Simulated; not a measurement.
Free-standing sheet of LaTeCl, relaxed with PBE+D3(BJ):

```
La Te Cl
1.0
     4.26822    0.00000    0.00000
    -2.13411    3.69639    0.00000
     0.00000    0.00000   32.00000
La Te Cl
1 1 1
Direct
  0.00000 0.00000 0.49876
  0.33333 0.66667 0.55774
  0.33333 0.66667 0.44350
```

All runs: unnamed code, plane waves and PAW. First level: PBE+D3(BJ), scalar-relativistic. Plane waves to 420 eV, a k mesh through Γ of 9×9×1 on the computed 3-atom cell and Gaussian smearing (0.02 eV); no spin polarisation. No periodic images along c.

For this level, the band gap on the sampled k points is 1.68 eV and the least direct gap is 1.81 eV. The ionisation potential from the Kohn-Sham band edge is 6.37 eV (top face), 5.57 eV (bottom face). The electron affinity from the Kohn-Sham band edge is 4.69 eV (top face), 3.89 eV (bottom face).

Q: What does PBE+D3(BJ) with spin-orbit coupling give at the same atoms (9×9×1 mesh, 420 eV)?

A: Band gap on the sampled k points 1.50 eV; least direct gap 1.65 eV; ionisation potential from the Kohn-Sham band edge 6.18 eV (top face), 5.40 eV (bottom face); electron affinity from the Kohn-Sham band edge 4.68 eV (top face), 3.90 eV (bottom face).

Empty f levels come out too low without a Hubbard U and can form the conduction band's edge or flat bands above it. The sheet is a generated trial structure of the 1H type, which may not exist.

Spin-orbit coupling narrows the gap by 0.18 eV: against the vacuum the valence top moves by +0.19 eV and the conduction bottom by +0.01 eV.

Wall times with 3 atoms in the input: PBE+D3(BJ) single point, 44 s; PBE+D3(BJ) single point with spin-orbit coupling, 1.8 min. They ran on 2 threads of Intel Xeon Platinum 8259CL (Skylake/Cascade Lake). Launch command: `dft run input.yaml --threads 2 --pin off --max-ram 5632MiB --backend cpu --events-out ev --progress --plain --runs-dir out`. Each time covers all that its run computed. The hosts were shared, and the program was a development build.
